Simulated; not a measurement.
Method: DFT PBE, scalar-relativistic, plane waves, PAW. All cells share a 420 eV cutoff and Γ-centred k meshes spaced at most about 0.3 Å⁻¹ (about 0.25 or finer for metals, 2π included). No spin polarisation.

All energies are static (0 K, no zero-point motion).

Task: Order these relaxed structures of HfBi3O by energy, lowest first, with the energy over the lowest of them.
A.

```
Hf Bi O
1.0
     5.56181    0.00000    0.00000
     0.00000    5.56181    0.00000
     0.00000    0.00000    5.65104
Hf Bi O
1 3 1
Direct
  0.50000 0.50000 0.50000
  0.50000 0.50000 0.00000
  0.50000 0.00000 0.50000
  0.00000 0.50000 0.50000
  0.00000 0.00000 0.50000
```

B.

```
Hf Bi O
1.0
     6.62725    0.00000    0.00000
    -3.31363    5.73937    0.00000
     0.00000    0.00000    3.86121
Hf Bi O
1 3 1
Direct
  0.00000 0.00000 0.00000
  0.50000 0.00000 0.00000
  0.00000 0.50000 0.00000
  0.50000 0.50000 0.00000
  0.00000 0.00000 0.50000
```

C.

```
Hf Bi O
1.0
     4.91602    0.00000    0.00000
     0.00000    4.91602    0.00000
     0.00000    0.00000    4.91602
Hf Bi O
1 3 1
Direct
  0.00000 0.00000 0.00000
  0.50000 0.00000 0.50000
  0.50000 0.50000 0.00000
  0.00000 0.50000 0.50000
  0.50000 0.50000 0.50000
```

Result: B (0 meV/atom), C (592 meV/atom), A (932 meV/atom). Forms: B P6/mmm; C antiperovskite type, Pm-3m; A P4/mmm. Counting Bi or Hf atoms around O (for each partner element, those within 1.25 times its shortest distance or 1.15 times the sum of covalent radii, where it is the nearest in units of that sum or under 1.3; the shortest distance is added where it exceeds 1.18 times the sum of covalent radii): B has O 2; C has O 6; A has O 4 from 2.8 Å. All come from invented guesses.

These runs have no spin–orbit coupling, which can matter for Bi and Hf. A magnetic state wasn't ruled out in cells without spin, among them P6/mmm, Pm-3m, P4/mmm. Cells relaxed within their symmetry can be saddle points. Some candidate types were left out of the draw beforehand, so a known form may be missing.
